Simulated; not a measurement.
# Calculated core-level photoemission for CsB₃H₈

Cell: a structure deposited in the COD, its atoms then relaxed with PBE in this cell; a hole's nearest image is 5.7 Å away.

Space group Ama2 (No. 40); a = 8.8723, b = 8.6692, c = 7.4299 Å.

```csv
site,Wyckoff,site symmetry,x,y,z
Cs1,4b,m..,0.2500,0.3238,0.4976
B3,8c,1,0.3514,0.7232,0.4981
B7,4b,m..,0.2500,0.8994,0.4977
H9,8c,1,0.0897,0.8564,0.4979
H13,8c,1,0.1015,0.6660,0.3601
H17,8c,1,0.1015,0.6663,0.6362
H21,4b,m..,0.2500,0.9757,0.3614
H23,4b,m..,0.2500,0.9761,0.6338
```

One atom of each set is listed; the run and its k-mesh use a cell of 24 atoms with edges of 8.87, 5.71, 5.71 Å.

All values are calculated (DFT, PBE, plane waves and PAW, scalar-relativistic, 420 eV cutoff, Γ-centred 3×5×5 k-points, fixed occupations), not measured.

Each value is a total-energy difference between the cell with one core hole and the ground state (ΔSCF), the electron removed. The valence electrons get no spin in the cell with the hole, so they can't polarise against the unpaired core electron; that puts absolute values high, by some tenths of an eV and in some cases by about 1 eV. These are bare differences without image correction or alignment, so only shifts between sites of one element carry meaning.

Ground-state potentials at the B nuclei, against atom 3:

| atom | first shell | ΔV (V) |
| --- | --- | --- |
| 7 | 4 H at 1.21–1.47 Å, 2 B at 1.77 Å | 1.11 |
| 3 | 3 H at 1.21–1.27 Å, 2 B at 1.77–1.80 Å | 0.00 |

Q: The potential gives the initial-state shift. What are the full B 1s shifts against atom 3, with the screening of the hole?

A: atom 7: 1.28 eV (final-state part 0.17 eV).

Shifts between sites are good to a few tenths of an eV; absolute PBE values can be off by an eV or more, and the 3d and 4f lines of heavy atoms by several eV. Multiplets, satellites and widths aren't calculated.

A run of the calculation behind this (24 atoms in its input) took 1.7 min of wall time on one thread of Intel Xeon 6975P-C (Granite Rapids). Command: `dft run input.yaml --threads 1 --pin off --max-ram 2560MiB --backend cpu --events-out ev --progress --plain --runs-dir out`. The host was shared, and the program was a development build.
